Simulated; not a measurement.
Theory: DFT PBE, scalar-relativistic, plane waves, PAW. All cells share a 420 eV cutoff and Γ-centred k meshes spaced at most about 0.3 Å⁻¹ (2π included). No spin polarisation in the final relaxations.

Temperature and zero-point effects are left out. All come from trial cells, and lower structures may exist.

Question: These unrelaxed guesses for LaCl3 are each relaxed within their symmetry. Order them by the energy at which they end, lowest first.
A.

Space group Fm-3m (No. 225). a = 8.025 Å, b = 8.025 Å, c = 8.025 Å, α = 90.00°, β = 90.00°, γ = 90.00°
```csv
atom,site,symmetry,x,y,z
La,4a,m-3m,0.0000,0.0000,0.0000
Cl,8c,-43m,0.2500,0.7500,0.7500
Cl,4b,m-3m,0.5000,0.0000,0.0000
```

B.

Space group Pm-3m (No. 221). a = 5.386 Å, b = 5.386 Å, c = 5.386 Å, α = 90.00°, β = 90.00°, γ = 90.00°
| atom | site | symmetry | x | y | z |
| --- | --- | --- | --- | --- | --- |
| La | 1a | m-3m | 0.0000 | 0.0000 | 0.0000 |
| Cl | 3c | 4/mm.m | 0.0000 | 0.5000 | 0.5000 |

Answer: A (ends in Fm-3m, BiF3 (D0_3) type, 0 meV/atom), B (ends in Pm-3m, 116 meV/atom).

Cells relaxed within their symmetry can be saddle points. Some candidate types were left out of the draw beforehand, so a known form may be missing.

Timing: of two of the runs behind this (PBE cell relaxation; inputs of 4 atoms), the shorter took 8.6 s of wall time and the longer 9 s, on one thread of Intel Xeon Platinum 8375C (Ice Lake). Launch command: `dft run input.yaml --threads 1 --pin off --max-ram 2048MiB --backend cpu --events-out ev --progress --plain --runs-dir out`. The hosts were shared with other jobs. The program was a development build.
